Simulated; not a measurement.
# EuO (NiAs type): a single-point run

Aim: a sound single-point run of EuO (NiAs type). The structure is shown as the input types it.

Method: DFT PBE+U, scalar-relativistic, plane waves, PAW.

4 further runs of the same task are left out: 4 that didn't finish. Runs told in other sessions of the task aren't counted.

### 1 Starting point

It takes space group P6_3/mmc (No. 194, hexagonal). The conventional cell has a = 3.585 Å, b = 3.585 Å, c = 6.321 Å, α = 90.00°, β = 90.00°, γ = 120.00°. Around Eu (site symmetry -3m) lie 6 O at 2.60 Å. O (site symmetry -6m2) has 6 Eu at 2.60 Å in its first shell of neighbours.

Coordinates:

```cif
data_structure
_symmetry_space_group_name_H-M 'P 1'
_symmetry_Int_Tables_number 1
_cell_length_a 3.5850
_cell_length_b 3.5850
_cell_length_c 6.3210
_cell_angle_alpha 90.000
_cell_angle_beta 90.000
_cell_angle_gamma 120.000
_cell_volume 70.35
loop_
_atom_site_label
_atom_site_type_symbol
_atom_site_fract_x
_atom_site_fract_y
_atom_site_fract_z
_atom_site_occupancy
Eu1 Eu 0.00000 0.00000 0.00000 1
Eu2 Eu 0.00000 0.00000 0.50000 1
O1 O 0.33333 0.66667 0.25000 1
O2 O 0.66667 0.33333 0.75000 1
```

### 2 The calculation

Input file input.yaml:

```yaml
crystal:
  lattice:
    - [3.584961118765, 0.0, 0.0]
    - [-1.792480559383, 3.10466740043, 0.0]
    - [0.0, 0.0, 6.3210153364]
  atoms:
    - { symbol: Eu, position: [0.0, 0.0, 0.0], spin: 7.0 }
    - { symbol: Eu, position: [0.0, 0.0, 0.5], spin: 7.0 }
    - { symbol: O, position: [0.3333333333333, 0.6666666666667, 0.25] }
    - { symbol: O, position: [0.6666666666667, 0.3333333333333, 0.75] }
basis:
  ecutwfc: 420
  ecutrho_ratio: 4
kpoints:
  mp_grid: { grid: [10, 10, 6] }
hamiltonian:
  xc: pbe
  hubbard: { sites: [{ species: Eu, l: f, u_eff: 6.0 }] }
scf:
  occupations: { method: gaussian, width: 0.05 }
  max_iter: 50
output:
  forces: true
  stress: true
magnetization:
  spin_polarized: true
  initial_magnetization: 7
```

On the command line:

```
dft run input.yaml --threads 2 --pin off --max-ram 2662MiB --backend cpu --events-out ev --progress --plain --runs-dir out
```

What happens when this is run?

The program finished normally, with warnings (stability check not made). That alone doesn't make the input a sound one.

In the input, magnetization.initial_magnetization is 7. A typed moment is only a start; here the run ends at the energy of the run without it (within 1 meV an atom), so the result stands.

No remedy is needed.

Cost: of two timed runs behind this (inputs of 4 atoms), the shorter needed 24 s of wall time and the longer 39 s, on 2 threads of Arm Neoverse V2. The hosts were shared with other jobs. The program was a development build.
